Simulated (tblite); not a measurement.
**GFN2-xTB (tblite) on Ga2AsP: a test of settings**

Aim: start from a run with usual settings and see what each changed setting does to the results.

Method: GFN2-xTB (tblite), atoms fixed, no spin polarisation, in tblite 0.8.0.

## 1. The system as given

It takes space group R3m (No. 160, trigonal). Conventional cell: a = 3.930 Å, b = 3.930 Å, c = 19.260 Å, α = 90.00°, β = 90.00°, γ = 120.00°. P (site symmetry 3m) is surrounded by 4 Ga at 2.36 to 2.39 Å. Around As (site symmetry 3m) lie 4 Ga at 2.42 to 2.45 Å. Ga (site symmetry 3m) has 3 P at 2.39 Å and 1 As at 2.45 Å as nearest neighbours. Ga (site symmetry 3m) has 1 P at 2.36 Å and 3 As at 2.42 Å as nearest neighbours.

As a file:

```
P As Ga
1.0
     1.96493    1.13445    6.41996
    -1.96493    1.13445    6.41996
     0.00000   -2.26890    6.41996
P As Ga
1 1 2
Direct
  0.99995 0.99995 0.99995
  0.50012 0.50012 0.50012
  0.62739 0.62739 0.62739
  0.12254 0.12254 0.12254
```

The structure type (ordered alloy on zincblende lattice) is imposed and need not be the compound's stable one.

## 2. The reference run

File run.py:

```python
import json
from ase import Atoms
from ase.build import make_supercell
from ase.units import Bohr, GPa, Hartree
from tblite.interface import Calculator

atoms = Atoms(['P', 'As', 'Ga', 'Ga'],
              cell=[[1.96492606, 1.13445059, 6.41996138], [-1.96492606, 1.13445059, 6.41996138], [0.0, -2.26890118, 6.41996138]],
              scaled_positions=[[-5.0514e-05, -5.0514e-05, -5.0514e-05], [0.500123722, 0.500123722, 0.500123722], [0.627389238, 0.627389238, 0.627389238], [0.122537554, 0.122537554, 0.122537554]],
              pbc=True)
cluster = make_supercell(atoms, [[0, 3, -3], [3, -3, 0], [-1, -1, -1]])
calc = Calculator('GFN2-xTB', cluster.numbers, cluster.positions / Bohr, lattice=cluster.cell[:] / Bohr, periodic=cluster.pbc)
calc.set('temperature', 0.02 / Hartree)
calc.set('max-iter', 150)
res = calc.singlepoint()
levels = res.get('orbital-energies') * Hartree
nv = round(res.get('orbital-occupations').sum() / 2)
cells = len(cluster) // len(atoms)
out = {'energy_per_cell': res.get('energy') * Hartree / cells, 'homo': levels[nv - 1], 'lumo': levels[nv],
       'stress': (-res.get('virial') * Hartree / cluster.get_volume() / GPa).tolist(), 'charges': res.get('charges')[:len(atoms)].tolist(), 'electrons': 2 * nv / cells}
json.dump(out, open('results.json', 'w'))
for key, value in out.items():
    print(key, value)
```

Launch:

```sh
$ python run.py
```

Output:

```text
------------------------------------------------------------
  cycle        total energy    energy error   density error
------------------------------------------------------------
      1     -193.0113219827  -1.9384430E+02   2.9081866E-01
      2     -198.0031013540  -4.9917794E+00   2.1469203E-01
      3     -198.5624673117  -5.5936596E-01   1.1652556E-01
      4     -198.5573985107   5.0688010E-03   8.9252734E-02
      5     -198.5875189026  -3.0120392E-02   5.3623713E-02
      6     -198.5964529685  -8.9340660E-03   5.3420729E-02
      7     -198.5964378287   1.5139882E-05   4.2004648E-02
      8     -198.5733817579   2.3056071E-02   3.9109813E-02
      9     -198.6020165836  -2.8634826E-02   2.0199372E-02
     10     -198.6036972787  -1.6806950E-03   4.1131494E-03
     11     -198.6040431626  -3.4588389E-04   8.1916659E-04
     12     -198.6040670714  -2.3908868E-05   4.6206219E-04
     13     -198.6040673186  -2.4712105E-07   3.0950009E-04
     14     -198.6040730902  -5.7716783E-06   1.2092922E-04
     15     -198.6040733124  -2.2215647E-07   8.5769723E-05
     16     -198.6040736682  -3.5581897E-07   5.2722580E-05
     17     -198.6040736962  -2.7930497E-08   3.4787702E-05
     18     -198.6040736858   1.0387765E-08   3.5499080E-05
     19     -198.6040736891  -3.3626861E-09   2.3386029E-05
     20     -198.6040737291  -4.0006199E-08   5.5533920E-06
------------------------------------------------------------

 total:                                  16.494 sec
energy_per_cell -200.15896726871537
homo -8.614542333092858
lumo -6.3919161612496405
stress [[10.207002861687874, -6.053908367979046e-06, -5.825982869862759e-07], [-6.0539083680824625e-06, 10.20699581495394, 3.2071994330247804e-07], [-5.825982870106479e-07, 3.2071994322937873e-07, 8.292745235639812]]
charges [-0.2448145797415266, 0.03772063109481592, 0.14432557910559823, 0.06276825286667281]
electrons 16.0
```

Wall time 17 s (1 thread of Arm Neoverse V1, shared host); peak memory 0.22 GiB.

Gap 2.22 eV; pressure 9.6 GPa. The 108 atoms of the cluster fold only a few k-points onto the zone centre, so gap and energy may not be converged in the cluster's size.

## 3. Change: temperature = 0.3

Edit run.py of step 2 so:

```diff
@@ -12,3 +12,3 @@
 calc = Calculator('GFN2-xTB', cluster.numbers, cluster.positions / Bohr, lattice=cluster.cell[:] / Bohr, periodic=cluster.pbc)
-calc.set('temperature', 0.02 / Hartree)
+calc.set('temperature', 0.3 / Hartree)
 calc.set('max-iter', 150)
```

Launch:

```sh
$ python run.py
```

Output:

```text
------------------------------------------------------------
  cycle        total energy    energy error   density error
------------------------------------------------------------
      1     -193.0323579218  -1.9386534E+02   2.9096717E-01
      2     -197.9923296680  -4.9599717E+00   2.1381366E-01
      3     -198.5637820269  -5.7145236E-01   1.1644579E-01
      4     -198.5629001795   8.8184736E-04   8.8876006E-02
      5     -198.5934236201  -3.0523441E-02   5.1003703E-02
      6     -198.6049838693  -1.1560249E-02   5.0034408E-02
      7     -198.6039196503   1.0642191E-03   4.3510512E-02
      8     -198.5830432823   2.0876368E-02   3.8917710E-02
      9     -198.6095314160  -2.6488134E-02   1.8980850E-02
     10     -198.6111624769  -1.6310610E-03   5.1104651E-03
     11     -198.6114866630  -3.2418608E-04   2.9380279E-03
     12     -198.6116467019  -1.6003882E-04   5.5616534E-04
     13     -198.6116558349  -9.1330885E-06   2.9487206E-04
     14     -198.6116606826  -4.8476235E-06   1.6811167E-04
     15     -198.6116606105   7.2100562E-08   9.3951109E-05
     16     -198.6116610256  -4.1516824E-07   5.9466168E-05
     17     -198.6116608790   1.4664687E-07   5.1806109E-05
     18     -198.6116609782  -9.9258983E-08   4.0142066E-05
     19     -198.6116609372   4.1003887E-08   4.1275283E-05
     20     -198.6116610222  -8.4994412E-08   1.8800890E-05
------------------------------------------------------------

 total:                                  16.520 sec
energy_per_cell -200.1666139635834
homo -8.620618626715332
lumo -6.384740188209043
stress [[10.36831397004069, 4.419541070057918e-07, -5.275308348649561e-06], [4.4195410687507935e-07, 10.368314343674584, 2.9993553393522445e-06], [-5.275308348647893e-06, 2.9993553392306953e-06, 8.401467492335989]]
charges [-0.24767535102578206, 0.03860478172388858, 0.1450477205457955, 0.06402129365697284]
electrons 16.0
```

It took 17 s on 1 thread of Arm Neoverse V1, shared host; peak memory 0.22 GiB.

Against the reference run the gap moves by +0.01 eV and the energy by -1.9 meV/atom.

## 4. Change: accuracy = 10.0

Edit run.py of step 3 so:

```diff
@@ -12,4 +12,5 @@
 calc = Calculator('GFN2-xTB', cluster.numbers, cluster.positions / Bohr, lattice=cluster.cell[:] / Bohr, periodic=cluster.pbc)
-calc.set('temperature', 0.3 / Hartree)
+calc.set('temperature', 0.02 / Hartree)
 calc.set('max-iter', 150)
+calc.set('accuracy', 10.0)
 res = calc.singlepoint()
```

Launch:

```sh
$ python run.py
```

Output:

```text
------------------------------------------------------------
  cycle        total energy    energy error   density error
------------------------------------------------------------
      1     -193.0113291198  -1.9384431E+02   2.9081873E-01
      2     -198.0031061832  -4.9917771E+00   2.1469623E-01
      3     -198.5624736404  -5.5936746E-01   1.1652910E-01
      4     -198.5573970048   5.0766355E-03   8.9257340E-02
      5     -198.5875222666  -3.0125262E-02   5.3625212E-02
      6     -198.5964560117  -8.9337451E-03   5.3422327E-02
      7     -198.5964411469   1.4864878E-05   4.2005654E-02
      8     -198.5733843906   2.3056756E-02   3.9109880E-02
      9     -198.6020205551  -2.8636165E-02   2.0199156E-02
     10     -198.6037010766  -1.6805215E-03   4.1131041E-03
     11     -198.6040469474  -3.4587080E-04   8.1916960E-04
     12     -198.6040708570  -2.3909592E-05   4.6206077E-04
     13     -198.6040711038  -2.4680543E-07   3.0951325E-04
     14     -198.6040768756  -5.7718247E-06   1.2093435E-04
------------------------------------------------------------

 total:                                  12.675 sec
energy_per_cell -200.15897043985134
homo -8.614143024871774
lumo -6.3918816740502535
stress [[10.210554398149851, 2.329685653713592e-06, -6.53016698033676e-06], [2.329685653684441e-06, 10.210556923596803, 3.716050581818032e-06], [-6.530166980378575e-06, 3.7160505817496204e-06, 8.296171275669245]]
charges [-0.24466105793247137, 0.03784758957133398, 0.14420206139253516, 0.06258141327941352]
electrons 16.0
```

Run time: 13 s. Hardware: 1 thread of Arm Neoverse V1, shared host; peak memory 0.22 GiB.

Against the reference run the gap moves by 0.00 eV and the energy by 0.0 meV/atom.

## 5. Change: mixer-damping = 0.7

Edit run.py of step 4 so:

```diff
@@ -14,3 +14,3 @@
 calc.set('max-iter', 150)
-calc.set('accuracy', 10.0)
+calc.set('mixer-damping', 0.7)
 res = calc.singlepoint()
```

Launch:

```sh
$ python run.py
```

Output:

```text
------------------------------------------------------------
  cycle        total energy    energy error   density error
------------------------------------------------------------
      1     -193.0113219827  -1.9384430E+02   2.9081866E-01
      2     -189.7787952329   3.2325267E+00   4.7098425E-01
      3     -198.1485595702  -8.3697643E+00   1.9003828E-01
      4     -198.2715668889  -1.2300732E-01   1.0803528E-01
      5     -198.4836841759  -2.1211729E-01   7.4053741E-02
      6     -198.5686000919  -8.4915916E-02   7.2695818E-02
      7     -198.5867359457  -1.8135854E-02   5.3786208E-02
      8     -198.3440994541   2.4263649E-01   7.6836776E-02
      9     -198.5621548974  -2.1805544E-01   4.3990221E-02
     10     -198.6035238922  -4.1368995E-02   4.1194835E-03
     11     -198.6038380460  -3.1415380E-04   2.1187306E-03
     12     -198.6039203292  -8.2283149E-05   2.6355004E-03
     13     -198.6040678202  -1.4749105E-04   7.9399149E-04
     14     -198.6040718301  -4.0098750E-06   3.2696865E-04
     15     -198.6040735068  -1.6767218E-06   9.2871413E-05
     16     -198.6040735771  -7.0306015E-08   9.3811648E-05
     17     -198.6040736040  -2.6878638E-08   7.5702627E-05
     18     -198.6040736733  -6.9305486E-08   6.4098254E-05
     19     -198.6040736957  -2.2402816E-08   3.2795530E-05
     20     -198.6040737112  -1.5500888E-08   1.7148703E-05
------------------------------------------------------------

 total:                                  16.538 sec
energy_per_cell -200.15896725064763
homo -8.61459457495577
lumo -6.391911302854944
stress [[10.206434137740168, -4.866849940258273e-06, -1.425757056567646e-06], [-4.866849940171673e-06, 10.20642844320732, 8.009121898033379e-07], [-1.4257570565012803e-06, 8.009121897182083e-07, 8.292227138031567]]
charges [-0.24484310135708193, 0.03769023703964346, 0.14434873057055891, 0.06279166300526473]
electrons 16.0
```

It took 17 s on 1 thread of Arm Neoverse V1, shared host; peak memory 0.22 GiB.

Against the reference run the gap moves by 0.00 eV and the energy by 0.0 meV/atom.

## 6. Change: charge = -2.0

Edit run.py of step 5 so:

```diff
@@ -11,6 +11,5 @@
 cluster = make_supercell(atoms, [[0, 3, -3], [3, -3, 0], [-1, -1, -1]])
-calc = Calculator('GFN2-xTB', cluster.numbers, cluster.positions / Bohr, lattice=cluster.cell[:] / Bohr, periodic=cluster.pbc)
+calc = Calculator('GFN2-xTB', cluster.numbers, cluster.positions / Bohr, lattice=cluster.cell[:] / Bohr, charge=-2.0, periodic=cluster.pbc)
 calc.set('temperature', 0.02 / Hartree)
 calc.set('max-iter', 150)
-calc.set('mixer-damping', 0.7)
 res = calc.singlepoint()
```

Launch:

```sh
$ python run.py
```

Output:

```text
------------------------------------------------------------
  cycle        total energy    energy error   density error
------------------------------------------------------------
      1     -193.6045690275  -1.9443755E+02   2.9780745E-01
      2     -198.4002358106  -4.7956668E+00   2.2877335E-01
      3     -198.9807537097  -5.8051790E-01   1.1853946E-01
      4     -198.9293538077   5.1399902E-02   1.0025955E-01
      5     -199.0054844342  -7.6130626E-02   3.0214653E-02
      6     -199.0171937953  -1.1709361E-02   2.3239385E-02
      7     -198.9275651140   8.9628681E-02   4.5759413E-02
      8     -199.0182144051  -9.0649291E-02   1.8803611E-02
      9     -199.0205173393  -2.3029342E-03   1.7641370E-02
     10     -199.0178598007   2.6575387E-03   1.8829403E-02
     11     -199.0183843437  -5.2454299E-04   1.4119523E-02
     12     -199.0130931230   5.2912207E-03   1.1812064E-02
     13     -199.0197365864  -6.6434633E-03   3.2021701E-03
     14     -199.0198107134  -7.4126997E-05   2.0267617E-03
     15     -199.0199204593  -1.0974589E-04   1.1670922E-03
     16     -199.0199547679  -3.4308616E-05   5.0510920E-04
     17     -199.0199523057   2.4621918E-06   4.5958319E-04
     18     -199.0199569922  -4.6865650E-06   2.9822503E-04
     19     -199.0199605303  -3.5380069E-06   6.3966596E-05
     20     -199.0199603842   1.4600838E-07   7.5507237E-05
     21     -199.0199605741  -1.8985568E-07   3.1933927E-05
     22     -199.0199605811  -6.9905468E-09   3.3105696E-05
     23     -199.0199605764   4.7289461E-09   3.3866406E-05
     24     -199.0199605726   3.7725840E-09   3.5950960E-05
     25     -199.0199605541   1.8499463E-08   4.2699981E-05
     26     -199.0199605521   1.9487914E-09   4.3333376E-05
     27     -199.0199605520   1.6115109E-10   4.3355591E-05
     28     -199.0199605361   1.5869546E-08   4.7028022E-05
     29     -199.0199605419  -5.8215903E-09   4.3745701E-05
     30     -199.0199605641  -2.2168365E-08   3.3567021E-05
     31     -199.0199605920  -2.7892355E-08   1.5833860E-05
------------------------------------------------------------

 total:                                  20.822 sec
energy_per_cell -200.57811015641022
homo -4.923098594500769
lumo -4.751713523825646
stress [[13.121971786279559, -1.1000248580092221e-05, -1.2480374754109618e-07], [-1.1000248580373033e-05, 13.121959039542194, 2.6969196896656728e-08], [-1.2480374764252755e-07, 2.696919687259623e-08, 10.226946312349652]]
charges [-0.27695754340907186, 0.016313704872601878, 0.12975694563000278, 0.05683583862241737]
electrons 16.074074074074073
```

Run time: 21 s. Hardware: 1 thread of Arm Neoverse V1, shared host; peak memory 0.22 GiB.

A charged periodic cell is another system, so nothing is compared.

## 7. Change: cluster = 1x1x1

Edit run.py of step 6 so:

```diff
@@ -10,4 +10,4 @@
               pbc=True)
-cluster = make_supercell(atoms, [[0, 3, -3], [3, -3, 0], [-1, -1, -1]])
-calc = Calculator('GFN2-xTB', cluster.numbers, cluster.positions / Bohr, lattice=cluster.cell[:] / Bohr, charge=-2.0, periodic=cluster.pbc)
+cluster = make_supercell(atoms, [[0, 1, -1], [1, -1, 0], [-1, -1, -1]])
+calc = Calculator('GFN2-xTB', cluster.numbers, cluster.positions / Bohr, lattice=cluster.cell[:] / Bohr, periodic=cluster.pbc)
 calc.set('temperature', 0.02 / Hartree)
```

Launch:

```sh
$ python run.py
```

Output:

```text
------------------------------------------------------------
  cycle        total energy    energy error   density error
------------------------------------------------------------
      1     -18.89778648020  -1.8990340E+01   4.5179768E-01
      2     -20.09941915514  -1.2016327E+00   4.8247856E-01
      3     -20.53281703233  -4.3339788E-01   2.2314305E-01
      4     -20.53957113988  -6.7541076E-03   1.1826985E-01
      5     -20.53674179144   2.8293484E-03   6.6687294E-02
      6     -20.54287625642  -6.1344650E-03   4.8134047E-02
      7     -20.54293493339  -5.8676967E-05   4.3597449E-02
      8     -20.54474356651  -1.8086331E-03   3.1622926E-02
      9     -20.54459117755   1.5238896E-04   3.1806386E-02
     10     -20.53996867601   4.6225015E-03   4.9037808E-02
     11     -20.53984522591   1.2345010E-04   4.6167355E-02
     12     -20.54236416252  -2.5189366E-03   2.5912140E-02
     13     -20.54287365874  -5.0949622E-04   5.7781101E-03
     14     -20.54298143492  -1.0777618E-04   4.2211823E-03
     15     -20.54297118771   1.0247215E-05   4.3082795E-03
     16     -20.54299174483  -2.0557120E-05   3.1211970E-03
     17     -20.54301614769  -2.4402860E-05   6.9250590E-04
     18     -20.54301753035  -1.3826589E-06   4.9425407E-04
     19     -20.54301792717  -3.9682121E-07   3.6749248E-04
     20     -20.54301815871  -2.3154442E-07   1.4645127E-04
     21     -20.54301815405   4.6604640E-09   5.9593727E-05
     22     -20.54301817280  -1.8745599E-08   2.4061988E-05
     23     -20.54301817020   2.5984512E-09   1.7963008E-05
------------------------------------------------------------

 total:                                   1.078 sec
energy_per_cell -186.33466584496838
homo -9.138888870994666
lumo -7.342079971811161
stress [[51.89233320433649, -0.00017529020315052148, 2.6589900575412156e-06], [-0.00017529020315073239, 51.89212964046473, -4.743688263725362e-07], [2.6589900573443817e-06, -4.743688262829454e-07, 8.547874440837024]]
charges [-0.42981866912113503, -0.10334832910956002, 0.30638592556776967, 0.22677552486704777]
electrons 16.0
```

Run time: 1.7 s. Hardware: 1 thread of Arm Neoverse V1, shared host; peak memory 0.091 GiB.

Against the reference run the gap moves by -0.43 eV and the energy by +3456.1 meV/atom. One cell at the zone centre alone can't describe the crystal.

## 8. Results

| change | ends | gap (eV) | energy (meV/atom) | pressure (GPa) | time |
| --- | --- | --- | --- | --- | --- |
| none | converged | 2.22 | 0 | 9.6 | 17 s |
| temperature = 0.3 | converged | +0.01 | -1.9 | +0.1 | 17 s |
| accuracy = 10.0 | converged | 0.00 | 0.0 | 0.0 | 13 s |
| mixer-damping = 0.7 | converged | 0.00 | 0.0 | 0.0 | 17 s |
| charge = -2.0 | converged | – | – | – | 21 s |
| cluster = 1x1x1 | converged | -0.43 | +3456.1 | +27.9 | 1.7 s |

The first row holds values, the others changes from it. Keys are the program's: temperature in eV (tblite) or K (CP2K), cutoffs in Ry, CUTOFP in Å. Among the numerical settings, cluster = 1x1x1 moves the energy most (+3456.1 meV/atom). The changed runs test settings; they are no properties of the crystal.
